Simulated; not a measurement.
An input:

```yaml
crystal:
  lattice:
    - [3.2298773878, -1.9002519006, 0.0078417294]
    - [3.2298773878, 1.9002519006, 0.0078417294]
    - [-1.7822373163, 0.0, 8.4670049624]
  atoms:
    - { symbol: F, position: [0.0212846922, 0.5354135976, 0.0814094095] }
    - { symbol: F, position: [0.4645864024, 0.9787153078, 0.4185905905] }
    - { symbol: F, position: [0.9787153078, 0.4645864024, 0.9185905905] }
    - { symbol: F, position: [0.5354135976, 0.0212846922, 0.5814094095] }
hamiltonian:
  xc: revpbe
  pseudopotentials:
    kind: paw
    paw:
      F: "pseudopotentials/F.paw"
basis:
  ecutwfc: 420
  fft_grid_basis: typed
kpoints:
  mp_grid: { grid: [8, 8, 3], shift: [0, 0, 0] }
magnetization:
  spin_polarized: false
scf:
  occupations: { method: fermi_dirac, width: 0.05 }
  lower_state_search: "off"
output:
  stress: true
```

Output

```
Engine: dft, x86_64-unknown-linux-gnu
Pseudopotentials: kind: paw
Pseudopotential: F, paw, valence charge 7, recommended cutoff 420 eV (normal) 
Functional definition: revPBE
  parameter kappa = 1.245
  parameter beta = 0.06672455060314922
  exchange = pbe_x(kappa = kappa, mu = beta*pi^2/3)
  correlation = pbe_c(beta = beta)
Crystal: 4 atoms, lattice volume = 103.987 Å³
Basis set: ecut = 420 eV, 2049 PW (Γ)
Bands: 18, of which v1, the nominal top of the filled ones, is band 14 counted from 1 (13 counted from 0)
Symmetry: 4 space group operations
Space group: C2/c (ITA 15), of the structure as read, at distance tolerance 4.7e-5 Å
k-points: 57 of 192
Non-local potential: F, projectors of the file, l = 0: 2, l = 1: 2, l = 2: 1
PAW form: soft (Blöchl's): semilocal exchange-correlation on the pseudo side does not see the compensation charge
PAW frozen core: F, regenerated for the run's functional, and the local potential with it (the file was generated under x = pbe(κ = 0.804, μ = 0.2195149727645171), c = pbe(β = 0.06672455060314922))
PAW one-centre angular grid: F, 110 points (default); XC on 64 Gauss nodes
Initial density: superposition of atomic densities (neutral atoms: chi_scale 0, normalization atom), corrected by the library's trained network
Initial wavefunctions: pseudopotential atomic-orbital guess
Functional: x = revpbe(κ = 1.245, μ = 0.2195149727645171), c = pbe(β = 0.06672455060314922)
SCF iter   1: F=—  HF=-3228.902611 eV  |F-HF|=—  |Δ(HF+E_count)|=         —  Δρ=2.26e-3  dr2=1.79e-3  ethr=1.77e-3  ⟨swp⟩=4.9  Hψ=4690  notcnv=0
SCF iter   2: F=—  HF=-3228.902497 eV  |F-HF|=—  |Δ(HF+E_count)|=   1.14e-4  Δρ=1.04e-3  dr2=2.87e-4  ethr=6.41e-6  ⟨swp⟩=2.5  Hψ=2395  notcnv=0
SCF iter   3: F=—  HF=-3228.902591 eV  |F-HF|=—  |Δ(HF+E_count)|=   9.36e-5  Δρ=3.27e-4  dr2=3.67e-5  ethr=1.02e-6  ⟨swp⟩=2.0  Hψ=1765  notcnv=0
SCF iter   4: F=—  HF=-3228.902560 eV  |F-HF|=—  |Δ(HF+E_count)|=   3.10e-5  Δρ=2.69e-5  dr2=6.93e-7  ethr=1.31e-7  ⟨swp⟩=2.0  Hψ=1820  notcnv=0
iter 5 did not close the SCF: its close was put off for the readings that it lacked (scf_convergence_deferred on its scf_iter line)
SCF iter   5: F=-3228.902557 eV  HF=-3228.902557 eV  |F-HF|=1.85e-7  |Δ(HF+E_count)|=   2.78e-6  Δρ=8.29e-6  dr2=4.07e-8  ethr=2.48e-9  ⟨swp⟩=2.1  Hψ=1594  notcnv=0
SCF iter   6: F=-3228.902557 eV  HF=-3228.902557 eV  |F-HF|=2.46e-9  |Δ(HF+E_count)|=   1.60e-7  Δρ=8.69e-7  dr2=6.60e-10  ethr=1.45e-10  ⟨swp⟩=2.0  Hψ=3150  notcnv=0
SCF 1 converged in 6 iterations: F = -3228.902557 eV  dr2 = 6.60e-10
SCF converged after 6 iterations
Free energy (F): -3228.902557 eV
Harris-Foulkes:  -3228.902557 eV  (|F-HF|=2.46e-9)
Internal energy: -3228.902557 eV  (E = F + TS)
E sigma→0 (E₀):  -3228.902557 eV
Fermi energy:    -3.781395 eV
--- Per-component energies (eV) ---
  E_band       = -389.808618
  E_kinetic    = 810.838730
  E_local      = -3474.214901  (includes V_loc(G=0)·N_el)
  E_nonlocal   = 290.978102
  E_hartree    = 1320.164101
  E_xc         = -314.965715
  E_vxc        = -401.788312  (∫ρ·V_xc dr)
  E_paw        = -801.323940  (= ΣΔE_a)
  E_vpaw       = -255.959009  (= ΣTr[D̂ρ^β])
  E_aug_tail   = 0.008188  (compensation charges beyond the density's cutoff)
  E_ewald      = -1060.320481
  E_core_change = -0.066639  (= ΣΔE_core)
  E_smearing   = -0.000000  (= −TS)
  E_closure    = 0.000000  (closes the sum)
  Σ components = -3228.902557   (vs F -3228.902557, Δ=0.00e0)
--- Stress (GPa, compression-positive) ---
        0.172588       0.000000       0.344534
        0.000000       0.148519       0.000000
        0.344534       0.000000       6.335527
  P = ⅓ Tr σ = 2.2189 GPa (22.189 kbar)
```

Command:

```sh
dft run input.yaml --threads 2 --pin off --max-ram 5120MiB --backend cpu --events-out ev --progress --plain --runs-dir out
```

On 2 threads of Intel(R) Xeon(R) Platinum 8175M CPU @ 2.50GHz (Skylake/Cascade Lake) (shared host) this took about 3.4 s of wall time and 6.1 s of CPU time.
